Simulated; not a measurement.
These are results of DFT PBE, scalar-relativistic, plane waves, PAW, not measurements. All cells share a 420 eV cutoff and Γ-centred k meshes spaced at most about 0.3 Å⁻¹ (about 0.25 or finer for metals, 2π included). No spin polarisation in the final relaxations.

Formation energies are uncorrected and refer to the elements' standard structures at the same level. The references include crystalline Hg.

A relaxed structure of Cd2HgS3 has 26.30 Å³/atom, −0.489 eV/atom against the elements, a gap of 0.36 eV on its mesh:

```
Cd Hg S
1.0
     4.20831    0.00000    0.00000
    -2.10416    3.64451    0.00000
     0.00000    0.00000   10.28986
Cd Hg S
2 1 3
Direct
  0.00000 0.00000 0.00162
  0.66667 0.33333 0.33306
  0.33333 0.66667 0.66590
  0.00000 0.00000 0.75204
  0.33333 0.66667 0.41418
  0.66667 0.33333 0.08320
```

Question: Predict cell, energy and gap of Cd2HgTe3 with the same space group and Wyckoff sites.

Answer: Cd2HgTe3 has a = 4.690 Å, c = 11.473 Å: 36.43 Å³/atom, −0.37 eV/atom against the elements, no gap on its mesh. The volume per atom changes by +38.5 % and the formation energy by +0.12 eV/atom (from unrounded values). The gap closes. Covalent radii: S 1.05 Å, Te 1.38 Å; electronegativities 2.58 and 2.10. The cell follows the size of the atom. Cd on its first site is surrounded by 4 Te at 2.87 Å; around Cd on its second site lie 4 Te at 2.87 Å; Hg is surrounded by 4 Te at 2.87–2.88 Å; Te on its first site has 1 Cd at 2.87 Å and 3 Hg at 2.87 Å; 2 more sites not described.

```
Cd Hg Te
1.0
     4.68998    0.00000    0.00000
    -2.34499    4.06164    0.00000
     0.00000    0.00000   11.47350
Cd Hg Te
2 1 3
Direct
  0.00000 0.00000 0.00056
  0.66667 0.33333 0.33336
  0.33333 0.66667 0.66666
  0.00000 0.00000 0.75068
  0.33333 0.66667 0.41565
  0.66667 0.33333 0.08308
```

The two cells were relaxed from separate starts that ended on the same group and sites; neither need be the stable form of its compound. Spin–orbit coupling, which can matter for Hg and Te, is left out. Kohn–Sham gaps at this level usually fall short of measured ones. The missing spin–orbit coupling can work the other way here. The reference forms of S and Te are held partly by dispersion forces, which this level lacks. Cells relaxed within their symmetry can be saddle points.

Timing: of two of the runs behind this (PBE cell relaxation; inputs of 6 atoms), the shorter needed 3.3 min of wall time and the longer 5.6 min, on one thread of Arm Neoverse V1 or Arm Neoverse V2. Launch command: `dft run input.yaml --threads 1 --pin off --max-ram 2560MiB --backend cpu --events-out ev --progress --plain --runs-dir out`. The hosts were shared with other jobs. The program was a development build.
